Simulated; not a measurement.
Below is a relaxed structure of Cd4SeS3. The cell was found from a structure generator's guess, not taken from experiment.

Method: DFT PBE, scalar-relativistic, plane waves, PAW. Cutoff 420 eV, Γ-centred mesh, Gaussian smearing, no spin polarisation.

```cif
data_structure
_symmetry_space_group_name_H-M 'P 1'
_symmetry_Int_Tables_number 1
_cell_length_a 4.2418
_cell_length_b 4.2418
_cell_length_c 11.9615
_cell_angle_alpha 90.000
_cell_angle_beta 90.000
_cell_angle_gamma 90.000
_cell_volume 215.23
loop_
_atom_site_label
_atom_site_type_symbol
_atom_site_fract_x
_atom_site_fract_y
_atom_site_fract_z
_atom_site_occupancy
Cd1 Cd 0.50000 0.00000 0.62161 1
Cd2 Cd 0.00000 0.50000 0.86557 1
Cd3 Cd 0.50000 0.00000 0.13443 1
Cd4 Cd 0.00000 0.50000 0.37839 1
Se1 Se 0.00000 0.00000 0.00000 1
S1 S 0.50000 0.50000 0.25656 1
S2 S 0.00000 0.00000 0.50000 1
S3 S 0.50000 0.50000 0.74344 1
```

Formation energies are uncorrected and refer to the elements' standard structures at the same level.

Task: What space group does it have?

Result: P-4m2 (No. 115), with Se and S ordered on zinc blende sites. Conventional cell: a = 4.242 Å, c = 11.961 Å. Cd on its first site has 4 S at 2.57 Å; Cd on its second site has 2 S at 2.58 Å and 2 Se at 2.66 Å; around Se lie 4 Cd at 2.66 Å; S on a site of symmetry 2mm is surrounded by 4 Cd at 2.57–2.58 Å; 1 more site not described.

Task: How far does it lie from the elements in energy?

Result: −0.648 eV/atom. Whether it is stable depends on the other phases of the system, which aren't compared here.

Task: Is it a metal?

Result: No, the gap on the 6×6×4 mesh is 0.84 eV.

The last run used a 6×6×4 mesh (in the run's order of axes) for its 8-atom cell and Gaussian smearing of 0.02 eV. Kohn–Sham gaps at this level usually fall short of measured ones. The reference forms of S and Se are held partly by dispersion forces, which this level lacks. A structure relaxed within its symmetry needn't be a true minimum.

Wall time of the runs with 8 atoms in the input, where recorded: PBE single point, 11 s; PBE cell relaxation (2 runs), 46 s to 2.4 min each. They ran on one thread of Intel Xeon Platinum 8488C (Sapphire Rapids). Launch command: `dft run input.yaml --threads 1 --pin off --max-ram 2560MiB --backend cpu --events-out ev --progress --plain --runs-dir out`. Each time covers all that its run computed. The hosts were shared with other jobs. The program was a development build.
